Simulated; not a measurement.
Level of theory: DFT PBE, scalar-relativistic, plane waves, PAW. Cutoff 420 eV, Γ-centred meshes of about 0.25 Å⁻¹ or finer for metals and 0.3 Å⁻¹ for insulators (2π included), Gaussian smearing. No spin polarisation.

Structures of Hf4Cl3, relaxed with PBE:

A. Space group P-3m1 (No. 164), trigonal, a = 3.343 Å, c = 35.036 Å. Hf on its first site has 3 Cl at 2.63 Å, 3 Hf at 3.10 Å and 6 Hf at 3.34 Å; Hf on its second site is surrounded by 3 Cl at 2.62 Å, 3 Hf at 3.10 Å and 6 Hf at 3.34 Å; Hf on its third site is surrounded by 6 Hf at 3.10 Å and 6 Hf at 3.34 Å; around Cl on its first site lie 3 Hf at 2.63 Å; 3 more sites not described.

B. Space group P-3m1 (No. 164), trigonal, a = 3.356 Å, c = 35.048 Å. Hf on its first site is surrounded by 3 Cl at 2.63 Å, 3 Hf at 3.06 Å and 6 Hf at 3.36 Å; around Hf on its second site lie 12 Hf at 3.06–3.36 Å; Hf on its third site is surrounded by 3 Cl at 2.62 Å, 3 Hf at 3.02 Å and 6 Hf at 3.36 Å; Cl on its first site is surrounded by 3 Hf at 2.63 Å; 3 more sites not described.

C. Space group P-3m1 (No. 164), trigonal, a = 3.327 Å, c = 16.791 Å. Hf on its first site has 3 Cl at 2.63 Å, 3 Hf at 3.01 Å and 6 Hf at 3.33 Å; around Hf on its second site lie 3 Cl at 2.92 Å, 3 Hf at 3.01 Å and 6 Hf at 3.33 Å; Cl on a site of symmetry 3m has 3 Hf at 2.63 Å and 6 Cl at 3.33 Å; Cl on a site of symmetry -3m is surrounded by 6 Hf at 2.92 Å and 6 Cl at 3.33 Å.

With PBE the energies per atom relative to A are: B −11 meV, C +170 meV.

Problem. Does r2SCAN, as single points on these cells at 500 eV, keep the order?

Solution. The order stays B < A < C.

| cell | group | coarse PBE screen (meV/atom, to 10) | PBE, fine mesh (meV/atom) | r2SCAN at the PBE cell (meV/atom) | r2SCAN pressure (GPa) | gap PBE (eV) | gap r2SCAN (eV) |
| --- | --- | --- | --- | --- | --- | --- | --- |
| A | P-3m1 | 0 | 0 | 0 | -1.2 | 0.00 | 0.00 |
| B | P-3m1 | -10 | -11 | -12 | -1.2 | 0.00 | 0.00 |
| C | P-3m1 | 170 | 170 | 184 | -1.4 | 0.00 | 0.00 |

Energies count from A, gaps are read on the mesh, and pressure is positive in compression.

The k mesh leaves some 4 meV/atom of noise in the energy of each metallic cell. No dispersion correction is applied, so the spacing and binding between layers, chains or molecules are poorly described (P-3m1 at 24.2 Å³/atom, P-3m1 at 24.4 Å³/atom, P-3m1 at 23.0 Å³/atom), and this can change margins and order among such cells. Spin–orbit coupling, which can matter for Hf, is left out. In P-3m1 at 23.0 Å³/atom an odd number of electrons in the primitive cell allows no gap without spin; a larger cell or a magnetic state could open one. A magnetic state wasn't ruled out in cells without spin, among them P-3m1 at 23.0 Å³/atom. With atoms moved at random, B came back. A and C had no clear such test and can be saddle points.

Wall time of the runs, where recorded: r2SCAN single point (3 runs, 7 to 14 atoms), 44 s to 2.1 min each on one thread; PBE cell relaxation (3 runs, 7 to 14 atoms), 5.1 to 11 min each on one thread; PBE phonon run, 47 min on 3 threads. They ran on Intel Xeon at 2.7 GHz. Launch command of the longest: `dft run input.yaml --threads 3 --pin off --max-ram 7680MiB --backend cpu --events-out ev --progress --plain --runs-dir out`. This isn't a like-for-like benchmark. The hosts were shared, so the times are rough. The program was a development build.
